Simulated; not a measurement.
Two states of Cr2SiO4

```xyz
14
Lattice="6.2099 0.0000 0.0000 -1.2756 5.3744 0.0000 0.0000 0.0000 20.3565" Properties=species:S:1:pos:R:3 pbc="T T T"
Cr    1.4635    4.0456   10.1635
Cr    2.8773    1.1025   11.3663
Cr    4.6854    4.4060   10.1516
Cr    4.4268    1.7748    9.0221
Si    1.5188    1.0699    8.5000
Si   -0.3665    1.9347   11.8565
O     0.4695    2.1290    8.5493
O     2.6678    1.7437    9.3512
O     3.2594    3.6912   11.4833
O    -0.0572    4.9730    9.1449
O     0.8976    0.8239   11.8020
O     4.8230    1.3793   10.9404
O     3.0111    4.5642    8.8602
O     0.1366    3.6486   11.1700
```

Single point with PBE, dipole correction along c with an applied field of 0.293 V/Å. Cutoff 420 eV, PAW datasets, 3×4×1 (shifted by 0.5, 0.5, 0 steps) k mesh, fermi-dirac filling (width 0.0783 eV).

State A: Cr1 down, Cr2 up, Cr3 up, Cr4 down (collinear spin). State B: Cr1 up, Cr2 down, Cr3 up, Cr4 up (collinear spin).

Task: Compare the two self-consistent states.

Result: State A is lower by 10.2 meV an atom at zero smearing.

| state | free energy (meV/atom) | largest moment in a small sphere (μB) | net moment (μB/cell) | gap on mesh (eV) | pressure (GPa) | largest force (eV/Å) |
| --- | --- | --- | --- | --- | --- | --- |
| A | 0.0 | 2.89 | 0.22 | metal | 0.3 | 8.47 |
| B | 10.5 | 2.88 | 6.40 | metal | 0.4 | 8.49 |

Origin: a slab in vacuum, so it need not be a known compound. Caveats: the exchange-correlation potential is rough where the density is thin; semilocal functionals often miss the gap of such magnets; the k mesh is coarse if the cell is a metal; atoms or cell far from equilibrium; stress is the mean over slab and vacuum.

Of two timed runs behind this (inputs of 14 atoms), the shorter took 56 s of wall time and the longer 65 s, on 4 threads (processor not recorded). The program was a development build.
